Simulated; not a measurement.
Method: DFT PBE, scalar-relativistic, plane waves, PAW. Settings: cutoff 420 eV, Γ-centred meshes spaced at most about 0.3 Å⁻¹, and about 0.25 Å⁻¹ or finer for metals (2π included), Gaussian smearing. No spin polarisation.

All energies are static (0 K, no zero-point motion).

Compare these two cells of As3Ru, each relaxed at this level.

A. Space group P6_3/mmc (No. 194), hexagonal, a = 6.533 Å, c = 4.150 Å. Around As lie 2 Ru at 2.58 Å, 2 As at 2.66 Å, 4 As at 3.05 Å and 2 Ru at 3.28 Å; Ru is surrounded by 6 As at 2.58 Å and 6 As at 3.28 Å.

B. Space group Fm-3m (No. 225), cubic, a = 6.428 Å. As on a site of symmetry m-3m is surrounded by 8 As at 2.78 Å and 6 Ru at 3.21 Å; As on a site of symmetry -43m is surrounded by 4 As at 2.78 Å, 4 Ru at 2.78 Å and 6 As at 3.21 Å; around Ru lie 8 As at 2.78 Å and 6 As at 3.21 Å.

Task: Which is lower in energy, and by how much?

Result: A is lower, by 98 meV/atom. A has space group P6_3/mmc (No. 194), 19.2 Å³/atom and no gap on its mesh; B has the BiF3 (D0_3) type, space group Fm-3m (No. 225), 16.6 Å³/atom and no gap. Counting As atoms around Ru (those within 1.25 times the shortest such distance or 1.15 times the sum of covalent radii; a plus sign parts nearer from farther groups), A has Ru 6 and B has Ru 8+6. The lower one is the more open, so pressure narrows the difference. Even the lower one lies +0.30 eV/atom against the reference forms of the elements (uncorrected), so neither is stable at this level. Both come from invented guesses. The lowest form computed isn't among them: it has space group Cmcm (No. 63), 23.4 Å³/atom and lies 291 meV/atom below the best shown.

Cells relaxed within their symmetry can be saddle points. Some candidate types were left out of the draw beforehand, so a known form may be missing.
